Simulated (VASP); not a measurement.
A run of VASP 6.6.1 is set up as follows.

INCAR

```
ALGO = Fast
EDIFF = 1E-6
ENCUT = 450
GGA = CA
ISIF = 2
ISMEAR = -1
LASPH = T
LCHARG = F
LREAL = F
LWAVE = F
NBANDS = 93
NELM = 80
PREC = Accurate
SIGMA = 0.05
```

KPOINTS

```
k-points
0
Gamma
  3 3 1
```

The input POSCAR:

```
Al2O3
1.0
    4.7590000000      0.0000000000      0.0000000000
   -2.3795000000      4.1214149000      0.0000000000
    0.0000000000      0.0000000000     23.9910000000
Al O
12 18
Direct
    1.0000000000      0.0000000000      0.3236061000
    1.0000000000      0.0000000000      0.7470579339
    0.6666667000      0.3333333000      0.5108608000
    0.6666667000      0.3333333000      0.4016729000
    0.3333333000      0.6666667000      0.6876656000
    0.3333333000      0.6666667000      0.5797905000
    1.0000000000      0.0000000000      0.4891392000
    1.0000000000      0.0000000000      0.5983271000
    0.6666667000      0.3333333000      0.6763939000
    0.6666667000      0.3333333000      0.2529420661
    0.3333333000      0.6666667000      0.3123344000
    0.3333333000      0.6666667000      0.4202095000
    0.3072129000      0.9844969000      0.2765623000
    0.0155030000      0.3227161000      0.2765623000
    0.6772839000      0.6927871000      0.2765623000
    0.9730490000      0.3348365000      0.4553409000
    0.6651635000      0.6382126000      0.4553409000
    0.3617875000      0.0269509000      0.4553409000
    0.6444201000      0.6674320000      0.6347740000
    0.3325681000      0.9769883000      0.6347740000
    0.0230118000      0.3555798000      0.6347740000
    0.6936174000      0.9984969000      0.5446591000
    0.0015032000      0.6951207000      0.5446591000
    0.3048792000      0.3063824000      0.5446591000
    0.3594538000      0.3488365000      0.7234377000
    0.6511636000      0.0106172000      0.7234377000
    0.9893828000      0.6405463000      0.7234377000
    0.0222466000      0.6659014000      0.3652260000
    0.3340986000      0.3563451000      0.3652260000
    0.6436549000      0.9777535000      0.3652260000
```

Potentials or basis: VASP PAW LDA potentials, release 64 (Al, O).

The run is started by

```console
$ cat potpaw_LDA.64/Al/POTCAR potpaw_LDA.64/O/POTCAR > POTCAR
$ mpirun -np 1 vasp_std > vasp.out
```

(1) Predict the band gap on the k mesh.

(2) Predict the largest force.

Answers

(1) 1.65 eV, direct.

(2) 4.112 eV/Å.

Caveat: the k mesh is coarse (spacing up to 0.51 Å⁻¹), so the values aren't converged.

The LDA single point behind this (30 atoms in its input) took 2.8 min (wall time) on one MPI rank of Intel Xeon Platinum 8488C (Sapphire Rapids). The host was shared, so the time is rough.
